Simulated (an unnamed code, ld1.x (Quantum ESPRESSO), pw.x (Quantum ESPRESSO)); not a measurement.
boron: does the PAW potential hold in the solid?

boron, PAW, made with ld1.x (Quantum ESPRESSO) 7.5 (PBE, scalar-relativistic). Core [He], reference 2s2 2p1. Waves: 2s (bound): rcut 1.45, rcutus 1.65 bohr; 2s channel at -0.15 Ry: rcut 1.45, rcutus 1.65 bohr; 2p (bound): rcut 2.05, rcutus 2.75 bohr; 2p channel at 1.4 Ry: rcut 2.05, rcutus 2.75 bohr; 3d channel at -0.1 Ry: rcut 1.95, rcutus 2.50 bohr; 3d channel at 1.45 Ry: rcut 1.95, rcutus 2.50 bohr. Local part: all-electron potential smoothed inside 2.30 bohr (lloc = -2). Core correction: Bessel-smoothed model core, default radius (core density twice the valence density). Augmentation charge: PSQ, radius 1.20 bohr.

Crystal test: fcc B in pw.x 7.5, no spin, 18³ k-points, Fermi–Dirac smearing 0.01 Ry, cutoffs 40/580 Ry. The reference is all-electron LAPW (unnamed code) with the same functional, mesh and smearing; V0 and B0 come from Birch–Murnaghan fits to the pressures at five volumes. Errors are pseudo minus all-electron; Δ is the rms difference of the E(V) curves that follow from these fits, minima aligned, over ±6 % about the mean V0. Mesh and smearing are coarse, so the numbers serve the comparison and aren't converged zero-temperature values; the lattice is a test structure that the element need not adopt.

All-electron: a0 = 2.867 Å (V0 = 5.89 Å³/atom), B0 = 270.8 GPa.

Q: How far does the potential miss the all-electron equation of state?

A: mean pressure error (GPa): +63.41. The pressure does not cross zero within the volumes sampled, so no fit is given. The largest radius (2.75 bohr) exceeds half the bond length (1.92 bohr), so the spheres overlap, which is one possible source of error among others. This is a poor potential for the solid. The atomic tests give no hint of an error of this size, and its cause was not traced.

| V (Å³/atom) | P all-electron (GPa) | P pseudo (GPa) |
| --- | --- | --- |
| 5.603 | 14.83 | 93.02 |
| 5.751 | 6.76 | 77.00 |
| 5.898 | -0.40 | 62.46 |
| 6.045 | -6.74 | 49.28 |
| 6.193 | -12.37 | 37.36 |

Q: At the middle volume, how do free energy and pressure move when the wave cutoff is lowered (ecutrho held at 580 Ry)?

A:

| cutoff (Ry) | shift of F (meV/atom) | shift of P (GPa) |
| --- | --- | --- |
| 18 | +7.1 | -1.22 |
| 24 | +2.9 | -0.24 |
| 32 | +0.6 | +0.07 |

The run at the middle volume (195 k-points, 5 iterations) took about 3.1 s on one core of a shared host (Neoverse-V2, 192 threads, 742 GiB, load 113).
